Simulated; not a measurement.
Computed with DFT PBE, scalar-relativistic, plane waves, PAW. Several structures of AgSb3 were relaxed, and the powder pattern of one of them was computed from 10° to 70° in 2θ (λ = 1.5406 Å; lines under 1 % are left out).

Cu Kα1 powder pattern (kinematic, no thermal factors).
2θ (°) (relative intensity): 34.18 (100), 49.12 (18), 61.20 (36)

Question: Which structure gives it?
A. Space group Fm-3m (No. 225), cubic, a = 7.413 Å. Around Ag lie 8 Sb at 3.21 Å and 6 Sb at 3.71 Å; Sb on a site of symmetry m-3m is surrounded by 8 Sb at 3.21 Å and 6 Ag at 3.71 Å; Sb on a site of symmetry -43m is surrounded by 4 Ag at 3.21 Å, 4 Sb at 3.21 Å and 6 Sb at 3.71 Å.
B. Space group Pmmm (No. 47), orthorhombic, a = 5.274 Å, b = 5.673 Å, c = 5.976 Å. Ag is surrounded by 2 Sb at 2.64 Å; Sb on its first site is surrounded by 4 Sb at 2.84–2.99 Å; around Sb on its second site lie 2 Ag at 2.64 Å and 2 Sb at 2.99 Å; 1 more site not described.
C. Space group Pm-3m (No. 221), cubic, a = 4.685 Å. Around Ag lie 12 Sb at 3.31 Å; Sb has 4 Ag at 3.31 Å and 8 Sb at 3.31 Å.

Answer: A. Its strongest line, at 2θ = 34.18°, has d = λ/(2 sin θ) = 2.621 Å and is the (2 2 0) reflection of the conventional Fm-3m cell with a = 7.413 Å. The others have their strongest lines at 15.6° (B); 33.1° (C).

The cells needn't be stable.
